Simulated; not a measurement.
The calculation used DFT PBE, scalar-relativistic, plane waves, PAW. Settings: cutoff 420 eV, Γ-centred meshes spaced at most about 0.3 Å⁻¹, and about 0.25 Å⁻¹ or finer for metals (2π included), Gaussian smearing. No spin polarisation in the final relaxations.

All energies are static (0 K, no zero-point motion).

Two forms of Sn3GeTe4 were relaxed alike.

A.

```xyz
8
Lattice="-3.1607 3.1607 6.3123 3.1607 -3.1607 6.3123 3.1607 3.1607 -6.3123" Properties=species:S:1:pos:R:3 pbc="T T T"
Sn    0.0000    3.1607    3.1562
Sn    0.0000    0.0000    6.3123
Sn    3.1607    0.0000    3.1562
Ge    0.0000    0.0000    0.0000
Te    3.1607    0.0000    0.0000
Te    0.0000    0.0000    9.5693
Te    0.0000    3.1607    0.0000
Te    0.0000    0.0000    3.0553
```

B.

```xyz
8
Lattice="6.3202 0.0000 0.0000 0.0000 6.3202 0.0000 0.0000 0.0000 6.3202" Properties=species:S:1:pos:R:3 pbc="T T T"
Sn    0.0000    0.0000    3.1601
Sn    3.1601    0.0000    0.0000
Sn    0.0000    3.1601    0.0000
Ge    3.1601    3.1601    3.1601
Te    3.1601    3.1601    0.0000
Te    0.0000    3.1601    3.1601
Te    3.1601    0.0000    3.1601
Te    0.0000    0.0000    0.0000
```

Problem. Which arrangement of the elements on these sites is preferred, and by what margin?

Solution. They are level within the accuracy (5 meV/atom apart, with A the lower in these runs). The two share one framework of sites and differ in which element sits where. A has Sn and Ge ordered on rock salt sites, space group I4/mmm (No. 139), 31.5 Å³/atom and a gap of 0.02 eV on its mesh; B has Sn and Ge ordered on rock salt sites, space group Pm-3m (No. 221), 31.6 Å³/atom and a gap of 0.19 eV. Counting Ge or Te atoms around Sn (for each partner element, those within 1.25 times its shortest distance or 1.15 times the sum of covalent radii, where it is the nearest in units of that sum or under 1.3), A and B both have Sn 6. Both come from invented guesses.

Spin–orbit coupling, which can matter for Te, is left out. Kohn–Sham gaps at this level usually fall short of measured ones. The missing spin–orbit coupling can work the other way here. Cells relaxed within their symmetry can be saddle points.

Run times: of two of the runs behind this (PBE cell relaxation; inputs of 8 atoms), the shorter needed 3.9 min of wall time and the longer 11 min, on one thread of Intel Xeon at 2.5 GHz (Skylake/Cascade Lake). Launch command: `dft run input.yaml --threads 1 --pin off --max-ram 2560MiB --backend cpu --events-out ev --progress --plain --runs-dir out`. The hosts were shared, so the times are rough. The program was a development build.
